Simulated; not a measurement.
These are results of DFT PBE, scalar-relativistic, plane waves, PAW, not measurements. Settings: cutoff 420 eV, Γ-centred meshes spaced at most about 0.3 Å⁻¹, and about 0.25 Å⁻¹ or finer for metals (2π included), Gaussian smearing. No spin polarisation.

All energies are static (0 K, no zero-point motion).

**Question.** Which of these relaxed structures of Ga2PtS4 is the lowest in energy?
A.

```
CELL_PARAMETERS angstrom
5.12843 0.00000 0.00000
0.00000 5.12843 0.00000
0.00000 0.00000 5.79158
ATOMIC_POSITIONS crystal
Ga 0.00000 0.50000 0.50000
Ga 0.50000 0.00000 0.50000
Pt 0.00000 0.00000 0.00000
S 0.25880 0.25880 0.25109
S 0.25880 0.74120 0.74891
S 0.74120 0.74120 0.25109
S 0.74120 0.25880 0.74891
```

B.

```
CELL_PARAMETERS angstrom
3.60713 0.00000 0.00000
-1.80357 3.12387 0.00000
0.00000 0.00000 15.52427
ATOMIC_POSITIONS crystal
Ga 0.00000 0.00000 0.57943
Ga 0.00000 0.00000 0.42057
Pt 0.00000 0.00000 0.00000
S 0.66667 0.33333 0.92201
S 0.33333 0.66667 0.07799
S 0.33333 0.66667 0.64987
S 0.66667 0.33333 0.35013
```

C.

```
CELL_PARAMETERS angstrom
3.77415 0.00000 0.00000
-1.88708 3.26851 0.00000
0.00000 0.00000 12.85620
ATOMIC_POSITIONS crystal
Ga 0.66667 0.33333 0.27250
Ga 0.33333 0.66667 0.72750
Pt 0.00000 0.00000 0.00000
S 0.33333 0.66667 0.34984
S 0.66667 0.33333 0.09143
S 0.66667 0.33333 0.65016
S 0.33333 0.66667 0.90857
```

**Answer.** B. The next of these, C, lies 102 meV/atom higher. Forms: B P-3m1; C P-3m1; A P-42m. Counting S atoms around Ga and Pt (those within 1.25 times the shortest such distance or 1.15 times the sum of covalent radii): B has Ga 3, Pt 6; C has Ga 4, Pt 6; A has Ga 4, Pt 4. All come from invented guesses.

Weakly bound directions are ill-defined at this level, which has no dispersion term (P-3m1 at 25.0 Å³/atom, P-3m1 at 22.7 Å³/atom), and this can change margins and order among such cells. These runs have no spin–orbit coupling, which can matter for Pt. Cells relaxed within their symmetry can be saddle points. Some structure types and database cells were kept out of the candidates from the start, so a known form may be missing.
